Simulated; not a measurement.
AlP, 2 atoms in the cell. Symmetry: Pm-3m, No. 221, cubic system. The conventional cell has a = 3.559 Å, b = 3.559 Å, c = 3.559 Å, α = 90.00°, β = 90.00°, γ = 90.00°. Al (site symmetry m-3m) has 8 P at 3.08 Å as nearest neighbours. P (site symmetry m-3m) is surrounded by 8 Al at 3.08 Å. The cell was built by a generator and needn't be a form met in nature.

| Item | Value |
| --- | --- |
| Program | unnamed code |
| Task | single point |
| Functional | PBE |
| Potentials or basis | all-electron PAW datasets made for the crystal |
| Cutoff | 160 eV (chosen from the basis error) |
| k mesh | 4 × 4 × 4 |
| Occupations | fermi-dirac, width 0.05 eV |
| Spin | no spin polarisation |

Potentials or basis: all-electron PAW datasets made for the crystal.

Command:

```console
$ dft run input.yaml --threads 1 --pin off --max-ram 3072MiB --backend cpu --events-out ev --progress --plain --runs-dir out
```

Hardware: 1 thread of Intel(R) Xeon(R) Processor @ 2.50GHz (Skylake/Cascade Lake) (shared host).

Problem. Estimate the wall time of this run.

Solution. It took 3.1 s on 1 thread of Intel(R) Xeon(R) Processor @ 2.50GHz (Skylake/Cascade Lake) (shared host), peak memory 0.33 GiB. Counts: scf iterations 7, plane waves 203, k points 10, bands 8.
